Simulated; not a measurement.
## TeF: competing structures

All numbers below come from an electronic-structure code, DFT PBE, scalar-relativistic, plane waves, PAW. All cells share a 420 eV cutoff and Γ-centred k meshes spaced at most about 0.3 Å⁻¹ (about 0.25 or finer for metals, 2π included). No spin polarisation.

Formation energies are uncorrected and refer to the elements' standard structures at the same level (F₂ as a molecule).

All energies are static (0 K, no zero-point motion). Only the structures computed here compete, so a lower one can exist. No dispersion correction is applied, so the spacing and binding between layers, chains or molecules are poorly described (I4/mmm), and this can change margins and order among such cells. Spin–orbit coupling, which can matter for Te, is left out. In P4/mmm, Pm-3m, I4/mmm, F-43m, Fm-3m an odd number of electrons in the primitive cell allows no gap without spin; a larger cell or a magnetic state could open one. The reference form of Te is held partly by dispersion forces, which this level lacks.

Invented guesses were relaxed alike, and ends that match in structure were merged. ΔE counts from the first row. Coordination counts F atoms around Te (those within 1.25 times the shortest such distance or 1.15 times the sum of covalent radii; a plus sign parts nearer from farther groups; the shortest distance is added where it is long for a bond). The ends were matched against large subsets of the Crystallography Open Database and the Materials Project, so a missing match doesn't prove that a structure is unreported.

```
#                          reached from               type and space group  atoms  Å³/atom       coordination  ΔE (meV/atom)  gap on mesh (eV)  in databases
1                           random cell                   P4/mmm (No. 123)      2     23.1               Te 2              0              0.00      no match
2                     LiZn type (Fd-3m)                    Fd-3m (No. 227)      4     18.7  Te 4+6 from 2.9 Å            168              0.00      no match
3                     RbAu type (Pm-3m)  caesium chloride, Pm-3m (No. 221)      2     17.4    Te 8 from 2.8 Å            375              0.00      no match
4  TlF type (Fmmm), changed on relaxing                   I4/mmm (No. 139)      2     27.1               Te 2            431              0.00      no match
5              zinc blende type (F-43m)       zinc blende, F-43m (No. 216)      2     24.6    Te 4 from 2.5 Å            898              0.00      no match
6                     LaSe type (Fm-3m)         rock salt, Fm-3m (No. 225)      2     20.7    Te 6 from 2.7 Å            918              0.00      no match
```

The lowest: Space group P4/mmm (No. 123), tetragonal, a = 3.204 Å, c = 4.499 Å. Around Te lie 2 F at 2.25 Å; F is surrounded by 2 Te at 2.25 Å. Its energy over the elements is −1.00 eV/atom. Whether it is stable depends on the other phases of the system, which aren't compared here. An observed structure of this formula, if there is one, may be missing.

```cif
data_structure
_symmetry_space_group_name_H-M 'P 1'
_symmetry_Int_Tables_number 1
_cell_length_a 3.2044
_cell_length_b 3.2044
_cell_length_c 4.4994
_cell_angle_alpha 90.000
_cell_angle_beta 90.000
_cell_angle_gamma 90.000
_cell_volume 46.20
loop_
_atom_site_label
_atom_site_type_symbol
_atom_site_fract_x
_atom_site_fract_y
_atom_site_fract_z
_atom_site_occupancy
Te1 Te 0.50000 0.50000 0.00000 1
F1 F 0.50000 0.50000 0.50000 1
```

The second: Space group Fd-3m (No. 227), cubic, a = 6.684 Å. Around Te lie 4 F at 2.89 Å, 4 Te at 2.89 Å and 6 F at 3.34 Å; F is surrounded by 4 F at 2.89 Å, 4 Te at 2.89 Å and 6 Te at 3.34 Å (long contacts). Counting F atoms around Te, the first has Te 2 and the second has Te 4+6 from 2.9 Å. The second holds Te–Te bonds in all directions (shortest 2.89 Å); in the first the shortest Te–Te distance is 3.20 Å, near bonding range too. Cells relaxed within their symmetry can be saddle points.

```
CELL_PARAMETERS angstrom
0.00000 3.34220 3.34220
3.34220 0.00000 3.34220
3.34220 3.34220 0.00000
ATOMIC_POSITIONS crystal
Te 0.75000 0.75000 0.75000
Te 0.50000 0.50000 0.50000
F 0.25000 0.25000 0.25000
F 0.00000 0.00000 0.00000
```

Some types were kept out of the candidates beforehand, so the set may lack a known form.
